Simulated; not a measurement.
Method: DFT PBE, scalar-relativistic, plane waves, PAW. All cells share a 420 eV cutoff and Γ-centred k meshes spaced at most about 0.3 Å⁻¹ (about 0.25 or finer for metals, 2π included). No spin polarisation in the final relaxations.

All energies are static (0 K, no zero-point motion).

Two relaxed structures of CaP:

A.

```xyz
2
Lattice="3.2573 0.0000 0.0000 0.0000 3.2573 0.0000 0.0000 0.0000 5.4633" Properties=species:S:1:pos:R:3 pbc="T T T"
Ca    0.0000    0.0000    2.7316
P     0.0000    0.0000    0.0000
```

B.

```xyz
4
Lattice="-2.1595 3.1129 3.8227 2.1595 -3.1129 3.8227 2.1595 3.1129 -3.8227" Properties=species:S:1:pos:R:3 pbc="T T T"
Ca    0.0000    0.0000    2.1241
Ca    0.0000    0.0000    5.5213
P     0.0000    4.2421    0.0000
P     0.0000    1.9838    0.0000
```

Question: Which is lower in energy, and by how much?

Answer: B is lower, by 1.49 eV/atom. A has space group P4/mmm (No. 123), 29.0 Å³/atom and no gap on its mesh; B has space group Immm (No. 71), 25.7 Å³/atom and no gap. Counting P atoms around Ca (those within 1.25 times the shortest such distance or 1.15 times the sum of covalent radii, 1.27 where that leaves under three), A has Ca 2 and B has Ca 6. B holds P–P pairs (shortest 2.26 Å); in A the shortest P–P distance is 3.26 Å. The denser one is the lower, and pressure would at first widen the difference. Both come from invented guesses.

The zero gap of Immm may come from the functional, which often closes small gaps, or the cell may be a true semimetal. In P4/mmm an odd number of electrons in the primitive cell allows no gap without spin; a larger cell or a magnetic state could open one. A magnetic state wasn't ruled out in cells without spin, among them P4/mmm. Cells relaxed within their symmetry can be saddle points.

Time and hardware: of two of the runs behind this (PBE cell relaxation; inputs of 2 to 4 atoms), the shorter took 50 s of wall time and the longer 1.9 min, on one thread of Intel Xeon Platinum 8375C (Ice Lake). Launch command: `dft run input.yaml --threads 1 --pin off --max-ram 2560MiB --backend cpu --events-out ev --progress --plain --runs-dir out`. The hosts were shared with other jobs. The program was a development build.
